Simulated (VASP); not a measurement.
TiN: relaxation of the atoms with PBE

TiN, a slab with vacuum:

```xyz
6
Lattice="2.9981 0.0000 0.0000 0.0000 2.9981 0.0000 0.0000 0.0000 18.2400" Properties=species:S:1:pos:R:3 pbc="T T T"
Ti    0.0000    0.0000    7.0000
Ti    1.4991    1.4991    9.1200
Ti    0.0000    0.0000   11.2400
N     1.4991    1.4991    7.0000
N     0.0000    0.0000    9.1200
N     1.4991    1.4991   11.2400
```

The cell was built by a generator and needn't be a form met in nature.

* Program: VASP 6.6.1
* Task: relaxation of the atoms
* Functional: PBE
* Potentials or basis: VASP PAW PBE potentials, release 64 (Ti_sv, N)
* Cutoff: 520 eV
* k mesh: 14 × 14 × 1
* Occupations: methfessel-paxton, width 0.1 eV
* Spin: no spin polarisation
* Further INCAR settings: ALGO = Normal; EDIFF = 1e-07; IBRION = 2; EDIFFG = -0.01; NSW = 40

```
Energy gained by relaxing    : 65.4 meV/atom
Ionic steps                  : 6
Largest force after relaxing : 0.007 eV/Å
Band gap on the k mesh       : none (metal or under the smearing width)
```

Forces on the atoms (eV/Å):
```
Ti   0.000  0.000  0.007
Ti   0.000  0.000  0.000
Ti   0.000  0.000 -0.007
N    0.000  0.000  0.000
N    0.000  0.000  0.000
N    0.000  0.000  0.000
```

The path:
| step | energy change (eV) | largest force (eV/Å) | pressure (GPa) |
| --- | --- | --- | --- |
| 1 | 0.0000 | 1.7821 | -3.90 |
| 2 | -0.3370 | 0.9514 | -3.16 |
| 3 | -0.3828 | 0.4423 | -2.55 |
| 4 | -0.3924 | 0.0482 | -2.77 |
| 5 | -0.3924 | 0.0163 | -2.74 |
| 6 | -0.3925 | 0.0072 | -2.75 |

Final structure:
```yaml
crystal:
  lattice:
    - [2.99813, 0.00000, 0.00000]
    - [0.00000, 2.99813, 0.00000]
    - [0.00000, 0.00000, 18.24000]
  atoms:
    - { symbol: Ti, position: [0.00000, 0.00000, 0.39074] }
    - { symbol: Ti, position: [0.50000, 0.50000, 0.50000] }
    - { symbol: Ti, position: [0.00000, 0.00000, 0.60926] }
    - { symbol: N, position: [0.50000, 0.50000, 0.37941] }
    - { symbol: N, position: [0.00000, 0.00000, 0.50000] }
    - { symbol: N, position: [0.50000, 0.50000, 0.62059] }
```

Levels at points of the mesh, in eV from the Fermi level:
```csv
k point,band 21,band 22,band 23,band 24,band 25,band 26,band 27,band 28,band 29,band 30
"(0.00, 0.00, 0.00)",-2.85,-2.22,-2.22,-1.95,-1.95,-1.69,-0.68,-0.14,-0.14,0.31
"(0.50, 0.00, 0.00)",-4.68,-4.52,-4.42,-4.25,0.83,1.03,1.30,1.51,1.62,1.78
"(0.50, 0.50, 0.00)",-3.89,-3.89,-3.38,-2.34,-2.29,-2.29,0.88,0.88,1.36,2.57
```

Run time: 7.4 min on 1 thread of Intel(R) Xeon(R) 6975P-C (Granite Rapids), with other jobs on the host, peak memory 0.36 GiB.
